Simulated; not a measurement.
Computed with DFT PBE, scalar-relativistic, plane waves, PAW. Cutoff 420 eV, Γ-centred meshes of about 0.25 Å⁻¹ or finer for metals and 0.3 Å⁻¹ for insulators (2π included), Gaussian smearing. No spin polarisation.

Temperature and zero-point effects are left out.

Two forms of BeH2 were relaxed alike.

1.

Space group R-3m:H (No. 166). a = 2.324 Å, b = 2.324 Å, c = 15.257 Å, α = 90.00°, β = 90.00°, γ = 120.00°
```tsv
atom	site	symmetry	x	y	z
Be	3b	-3m	0.6667	0.3333	0.8333
H	6c	3m	0.0000	0.0000	0.8905
```

2.

Space group C2/m (No. 12). a = 4.025 Å, b = 2.324 Å, c = 7.350 Å, α = 90.00°, β = 95.75°, γ = 90.00°
| atom | site | symmetry | x | y | z |
| --- | --- | --- | --- | --- | --- |
| Be | 2a | 2/m | 0.0000 | 0.0000 | 0.0000 |
| H | 4i | m | 0.6885 | 0.0000 | 0.1191 |

**Question.** Which form is favoured at zero pressure, and by what margin per atom?

**Answer.** They are level within the accuracy (under 1 meV/atom apart). Cell 1 has space group R-3m (No. 166), 7.9 Å³/atom and a gap of 4.61 eV on its mesh; cell 2 has space group C2/m (No. 12), 11.4 Å³/atom and a gap of 4.77 eV. In cell 1, around Be lie 6 H at 1.60 Å; H has 3 Be at 1.60 Å. In cell 2, Be has 6 H at 1.60 Å; around H lie 3 Be at 1.60 Å. Both come from trial cells of a structure search, whose lowest cell (P4_2/mcm, 15.5 Å³/atom) lies 68 meV/atom below the lower of the two. The part of the Crystallography Open Database at hand lists BeH2 in space group No. 72, which no cell shown has.

No dispersion correction is applied, so the spacing and binding between layers, chains or molecules are poorly described (R-3m, C2/m), and this can change margins and order among such cells. Kohn–Sham gaps at this level usually fall short of measured ones. With hydrogen, zero-point motion can shift such differences by 10 meV/atom or more. With atoms moved at random, cell 1 came back. Cell 2 had no clear such test and can be a saddle point. Some structure types and database cells were kept out of the candidates from the start, so a known form may be missing.

Timing: 3 of the runs behind this (PBE cell relaxation; inputs of 3 to 6 atoms) needed 3 to 7.2 s of wall time each, on one thread of Intel Xeon 6975P-C (Granite Rapids). Launch command: `dft run input.yaml --threads 1 --pin off --max-ram 2560MiB --backend cpu --events-out ev --progress --plain --runs-dir out`. The hosts were shared with other jobs. The program was a development build.
